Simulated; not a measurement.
A free-standing chair-type functionalised monolayer of CGeClCl was relaxed with 5 functionals in a PAW code, cell and atoms free, the symmetry of the start kept (meshes: PBE 12×12×1, r2SCAN 12×12×1, PBEsol 12×12×1, LDA 12×12×1, HSE06 6×6×1). Spin-unpolarised throughout. Whether this structure exists isn't addressed.

The PBE result:
```yaml
crystal:
  lattice:
    - [3.40903, 0.00000, 0.00000]
    - [-1.70451, 2.95231, 0.00000]
    - [0.00000, 0.00000, 32.75747]
  atoms:
    - { symbol: C, position: [0.33333, 0.66667, 0.31412] }
    - { symbol: Ge, position: [0.66667, 0.33333, 0.29557] }
    - { symbol: Cl, position: [0.33333, 0.66667, 0.36944] }
    - { symbol: Cl, position: [0.66667, 0.33333, 0.23002] }
```
The sheet repeats along a and b alone.

In-plane lattice: a = 3.409 Å, b = 3.409 Å, γ = 120.0°; thickness between the outer nuclei 4.57 Å. C has 1 Cl at 1.81 Å and 3 Ge at 2.06 Å; Ge has 3 C at 2.06 Å and 1 Cl at 2.15 Å; Cl has 1 C at 1.81 Å; Cl has 1 Ge at 2.15 Å.

Task: What lattice does HSE06 give?

Result: a = 3.366 Å; the area differs by -2.5 % from PBE's. Around C lie 1 Cl at 1.80 Å and 3 Ge at 2.03 Å; around Ge lie 3 C at 2.03 Å and 1 Cl at 2.12 Å; around Cl lie 1 C at 1.80 Å (further sites aren't listed).

Task: How does the cell change with r2SCAN?

Result: a = 3.371 Å; the area differs by -2.2 % from PBE's. C is surrounded by 1 Cl at 1.81 Å and 3 Ge at 2.03 Å; Ge is surrounded by 3 C at 2.03 Å and 1 Cl at 2.13 Å; Cl is surrounded by 1 C at 1.81 Å (further sites aren't listed).

Task: Held at the r2SCAN cell, what mean stress do LDA and PBE find, and does its sign point to their own minimum?

Result: Yes. LDA -2.44 N/m, and its relaxed area is -3.4 % from r2SCAN's; PBE +1.60 N/m, and its relaxed area is +2.3 % from r2SCAN's. Compression counts positive, so a positive stress asks for a larger cell.

Wall time of the runs with 4 atoms in the input: LDA single point, 4.4 s; PBE band structure, 6.1 s; PBEsol relaxation, 14 s; LDA relaxation, 19 s; PBE relaxation, 23 s; r2SCAN relaxation, 42 s; HSE06 relaxation, 5.1 min. They ran on 4 threads of Arm Neoverse V2. Launch command: `dft run input.yaml --threads 4 --pin off --max-ram 5529MiB --backend cpu --events-out ev --progress --plain --runs-dir out`. The times give a sense of scale, and aren't a controlled comparison. The hosts were shared with other jobs. The program was a development build.
